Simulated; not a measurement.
Structure optimisation: chromium, simple cubic

Level of theory: DFT, PBE, plane waves (420 eV) with PAW, scalar-relativistic.

k-point mesh 13×13×13, Fermi-Dirac smearing 0.05 eV, starting moments 1.50 μB. Cell and atoms relax.

Starting structure:

```yaml
crystal:
  lattice:
    - [2.3484326893, 0.0, 0.0]
    - [0.0, 2.3484326893, 0.0]
    - [0.0, 0.0, 2.3484326893]
  atoms:
    - { symbol: Cr, position: [0.0, 0.0, 0.0], spin: 1.5 }
hamiltonian:
  xc: pbe
  pseudopotentials:
    kind: paw
    paw:
      Cr: "pseudopotentials/Cr.paw"
basis:
  ecutwfc: 420
  fft_grid_basis: typed
kpoints:
  mp_grid: { grid: [13, 13, 13], shift: [0, 0, 0] }
magnetization:
  spin_polarized: true
scf:
  occupations: { method: fermi_dirac, width: 0.05 }
relax:
  max_steps: 60
  f_tol: 0.01
  cell: {}
output:
  write_density: true
  write_potential: true
  elf: true
  volumetric_format: npy
```

Question: The pressure at the start is -2.6 GPa. By how much does the volume change?

Answer: From 12.95 to 12.77 Å³ per atom, -1.4 %. The final cell has a = 2.337 Å.

Question: How much energy does the relaxation gain?

Answer: 1.5 meV per atom.

Question: Which magnetic state does it end in?

Answer: non-magnetic.

Timing: the PBE relaxation behind this took 16 s of wall time on one thread of Intel Xeon Platinum 8259CL (Skylake/Cascade Lake). The command was `dft run input.yaml --threads 1 --pin off --max-ram 3584MiB --backend cpu --events-out ev --progress --plain --runs-dir out`. The host was shared, so the time is rough. The program was a development build.
